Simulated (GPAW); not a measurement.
Here is a GPAW 26.7.0 calculation.

File run.py:

```python
import numpy as np
from ase import Atoms
from gpaw import PW
from gpaw.dft import DFT
from gpaw.hubbard import aoom

atoms = Atoms(['Ti', 'Ti', 'S', 'S'],
              cell=[[0.0, 5.9219295, 5.9219295],
                    [2.96096475, 0.0, 2.96096475],
                    [2.96096475, 2.96096475, 0.0]],
              scaled_positions=[[0.0, 0.0, 0.0],
                                [0.5, 0.0, 0.0],
                                [0.125, 0.25, 0.25],
                                [0.625, 0.25, 0.25]],
              pbc=True)
atoms.set_initial_magnetic_moments([2.0, -2.0, 0.0, 0.0])

dft = DFT(atoms,
          mode=PW(600),
          xc='PBE',
          kpts={'size': (6, 6, 6), 'gamma': True},
          occupations={'name': 'methfessel-paxton', 'order': 0, 'width': 0.05},
          setups={'Ti': ':d,6.0'},
          nbands=37,
          convergence={'density': 1e-05, 'energy': 1e-05},
          maxiter=120,
          txt='gpaw.txt')
print(f'Energy: {dft.calculate_energy():.6f} eV')
print('Forces (eV/A):')
print(dft.calculate_forces().round(4))
print('Stress (eV/A^3):', dft.calculate_stress().round(6))
print('Moments:', dft.magmoms()[1][:, 2].round(3))
dft.write_converged()
dft.write_gpw_file('gs.gpw')
for a, l in {0: 2, 1: 2}.items():
    setup = dft.setups[a]
    for s, D_ii in enumerate(dft.density.D_asii[a]):
        n_mm = aoom(D_ii, l, setup.l_j, setup.n_j, setup.N0_q)[0]
        print(f'atom {a} spin {s} trace {n_mm.trace():.4f} eigenvalues', *np.linalg.eigvalsh(n_mm).round(3))
        np.savetxt(f'occupation-{a}-{s}.dat', n_mm, fmt='%8.4f')
```

Potentials or basis: GPAW PAW data sets (gpaw-data 1.2.1), pw.

Command:

```bash
$ OMP_NUM_THREADS=1 python run.py
```

(1) What does it give for the pressure?

(2) Predict the site moments.

(3) Predict the net moment.

(4) What does it give for the band gap on the k mesh?

Results:

(1) 2.8 GPa.

(2) Ti +1.62, -1.62; S -0.01, +0.01 μB.

(3) 0.00 μB per cell.

(4) 3.05 eV.

Cost: the GPAW run behind this (4 atoms in its input) needed 11 min (wall time) on one thread of Arm Neoverse V1. The host was shared with other jobs.
